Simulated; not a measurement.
LaGe single point

Input file of the program:

```yaml
crystal:
  lattice:
    - [-4.41822592, -0.09117464, 0.095258]
    - [-0.10703167, -5.15311423, -0.01462187]
    - [-0.07798093, 2.59375191, 5.97206382]
  atoms:
    - { symbol: Ge, position: [0.753691, 0.07742, 0.132948] }
    - { symbol: Ge, position: [0.249189, 0.943656, 0.866329] }
    - { symbol: La, position: [0.746203, 0.355112, 0.719602] }
    - { symbol: La, position: [0.236306, 0.656984, 0.269908] }
kpoints:
  mp_grid: { grid: [4, 4, 3], shift: [0.5, 0.0, 0.0] }
magnetization:
  spin_polarized: false
scf:
  occupations: { method: fermi_dirac, width: 0.0137 }
  lower_state_search: "off"
  max_iter: 200
hamiltonian:
  pseudopotentials: { kind: paw }
  xc: pbesol
basis:
  ecutwfc: 420
  fft_grid_basis: typed
output:
  forces: true
  stress: true
  eigenvalues: true
  bader: true
  populations: true
  elf: true
  write_potential: true
  volumetric_format: npy
  dos:
    e_range: [-12, 8]
    de: 0.05
    projected: { site_lists: { Ge: [Ge], La: [La] } }
checkpoint:
  read: saved_state
```

The run starts from an earlier solution of this cell. 

Excerpt of what it printed:

```
SCF iter   1: F=—  Δρ=4.48e-4  dr2=1.71e-4
SCF iter   2: F=—  Δρ=2.37e-4  dr2=4.67e-5
SCF iter   3: F=—  Δρ=5.79e-5  dr2=4.65e-6
SCF iter   4: F=—  Δρ=2.03e-5  dr2=8.44e-7
SCF iter   5: F=-20831.4224 eV  Δρ=7.18e-6  dr2=6.57e-8
Free energy (F): -20831.4224 eV
Harris-Foulkes:  -20831.4224 eV  (|F-HF|=1.31e-8)
Internal energy: -20831.4171 eV  (E = F + TS)
E sigma→0 (E₀):  -20831.4198 eV
Entropy (-TS):   -0.0053 eV (-1.313 meV/atom)
Fermi energy:    8.5866 eV
--- Forces (eV/Å), atoms counted from 1 ---
  atom   1  Ge     0.1884     0.0110     0.6522
  atom   2  Ge    -0.1256    -0.0116    -0.6978
  atom   3  La     0.0229    -0.0583     0.2801
  atom   4  La    -0.0857     0.0589    -0.2345
--- Stress (GPa, compression-positive) ---
      -10.4697      -0.7938       0.9469
       -0.7938     -12.1273      -0.2373
        0.9469      -0.2373      -8.2451
  P = ⅓ Tr σ = -10.2807 GPa (-102.807 kbar)
--- Löwdin populations: 4 sites ---
  site symbol       q [e]
     0     Ge     14.3473
     1     Ge     14.3501
     2     La     10.5976
     3     La     10.6054
  spilling = 0.0020 (of n_electrons = 50.0000)
--- Bader charges: 4 sites ---
  site symbol  charge [e]  shift [e]
     0     Ge     -1.1231     0.0000
     1     Ge     -1.1222     0.0000
     2     La      1.1227     0.0000
     3     La      1.1226     0.0000
```

Origin: a known structure type with other elements, at an estimated volume, so it need not be a known compound. Caveats: many states at the Fermi level without spin polarisation, so a magnetic state may lie lower; the k mesh is coarse if the cell is a metal; f levels without a U or exact exchange are poorly placed.

The run behind this (4 atoms in its input) took 29 s of wall time on one thread (processor not recorded). The program was a development build.
